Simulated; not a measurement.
A crystal relaxed with r2SCAN in a plane-wave code has space group I-4m2 (No. 119) and a = 4.105 Å, c = 17.794 Å.

| atom | site | x | y | z |
| --- | --- | --- | --- | --- |
| B | 2a | 0.0000 | 0.0000 | 0.0000 |
| Xx | 4f | 0.5000 | 0.0000 | 0.4301 |
| Ga | 4e | 0.0000 | 0.0000 | 0.3397 |
| Xx | 2c | 0.0000 | 0.5000 | 0.2500 |

The r2SCAN gap is direct at Γ: 0.11 eV. HSE06 gives a direct gap of 0.49 eV at Γ. With PBE the gap closes, the bands meeting at Γ. Meshes: r2SCAN 8×8×8, HSE06 6×6×6, PBE 8×8×8.

Question: Which element is Xx?
A. P
B. Bi
C. Sb
D. Nb

Answer: C. Xx is Sb: Ga2BSb3, ordered on the zincblende lattice (I-4m2) with 6 atoms a cell. B is surrounded by 4 Sb at 2.40 Å; Sb is surrounded by 2 B at 2.40 Å and 2 Ga at 2.61 Å; Ga is surrounded by 4 Sb at 2.60–2.61 Å; Sb is surrounded by 4 Ga at 2.60 Å.

Spin-unpolarised throughout. Whether this structure exists isn't addressed.

No spin-orbit coupling is included; it can move band edges with weight on the heavy atoms by tenths of an eV.

Wall-clock times with 6 atoms in the input: PBE band structure, 17 s; r2SCAN single point, 26 s; PBE relaxation, 63 s; r2SCAN relaxation, 2 min; HSE06 single point, 8.4 min. They ran on 4 threads of Arm Neoverse V2. Each time covers all that its run computed. The hosts were shared, so the times are rough. The program was a development build.
